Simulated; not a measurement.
**Two states of FeRuSeO**

```
CELL_PARAMETERS angstrom
4.03531 0.06889 0.02228
0.06889 3.97872 -0.03278
0.05039 -0.07416 8.87504
ATOMIC_POSITIONS crystal
Fe 0.73923 0.30557 0.54459
Ru 0.24124 0.72163 0.48727
Se 0.24583 0.28022 0.34550
Se 0.78191 0.76614 0.64332
Fe 0.29137 0.74671 0.02209
Ru 0.76750 0.30350 0.00843
O 0.24412 0.27381 0.90458
O 0.74694 0.74382 0.10975
```

Single point with PBE, with U_eff = 3.3 eV on Fe d (all-electron-ortho-atomic projectors). Cutoff 420 eV, PAW datasets, 5×5×2 (shifted by 0.5, 0, 0 steps) k mesh, methfessel-paxton filling (width 0.0196 eV).

State A: Fe1 up, Fe5 up, Ru6 up (collinear spin). State B: Fe1 up, Fe5 up, Ru6 down (collinear spin).

**Question.** Which state is lower, and how do they differ?

**Answer.** State B is lower by 2.2 meV an atom at zero smearing. So small a gap isn't resolved on this mesh where a state is a metal.

```
state  free energy (meV/atom)  largest moment in a small sphere (μB)  net moment (μB/cell)  gap on mesh (eV)  pressure (GPa)  largest force (eV/Å)
    A                     2.2                                   3.12                  7.13             metal             3.2                  5.02
    B                     0.0                                   3.12                  4.96             metal             3.3                  5.03
```

Origin: a cell with a point defect, so it need not be a known compound. Caveats: another magnetic order, which this cell may not hold, can open a gap; the k mesh is coarse if the cell is a metal; atoms or cell far from equilibrium.

Timing: of two timed runs behind this (inputs of 8 atoms), the shorter needed 2 min of wall time and the longer 2.1 min, on one thread (processor not recorded). The program was a development build.
